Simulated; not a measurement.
Level of theory: DFT PBE, scalar-relativistic, plane waves, PAW. All cells share a 420 eV cutoff and Γ-centred k meshes spaced at most about 0.3 Å⁻¹ (about 0.25 or finer for metals, 2π included). No spin polarisation.

All energies are static (0 K, no zero-point motion).

Two forms of Ag₃SnSe were relaxed alike.

A.

Space group Pm-3m (No. 221). a = 5.077 Å, b = 5.077 Å, c = 5.077 Å, α = 90.00°, β = 90.00°, γ = 90.00°
| atom | site | symmetry | x | y | z |
| --- | --- | --- | --- | --- | --- |
| Ag | 3d | 4/mm.m | 0.5000 | 0.0000 | 0.0000 |
| Sn | 1b | m-3m | 0.5000 | 0.5000 | 0.5000 |
| Se | 1a | m-3m | 0.0000 | 0.0000 | 0.0000 |

B.

Space group P4mm (No. 99). a = 4.052 Å, b = 4.052 Å, c = 6.997 Å, α = 90.00°, β = 90.00°, γ = 90.00°
```csv
atom,site,symmetry,x,y,z
Ag,2c,2mm.,0.0000,0.5000,0.9393
Ag,1a,4mm,0.0000,0.0000,0.6225
Sn,1a,4mm,0.0000,0.0000,0.2296
Se,1b,4mm,0.5000,0.5000,0.6292
```

**Question.** Which form is favoured at zero pressure, and by what margin per atom?

**Answer.** B is lower, by 299 meV/atom. A has the antiperovskite type, space group Pm-3m (No. 221), 26.2 Å³/atom and no gap on its mesh; B has space group P4mm (No. 99), 23.0 Å³/atom and no gap. Counting Ag or Sn atoms around Se (for each partner element, those within 1.25 times its shortest distance or 1.15 times the sum of covalent radii, where it is the nearest in units of that sum or under 1.3), A has Se 6 and B has Se 8. The denser one is the lower, and pressure would at first widen the difference. Even the lower one lies +0.08 eV/atom against the reference forms of the elements (uncorrected), so neither is stable at this level. Both come from invented guesses.

A magnetic state wasn't ruled out in cells without spin, among them Pm-3m, P4mm. Cells relaxed within their symmetry can be saddle points.
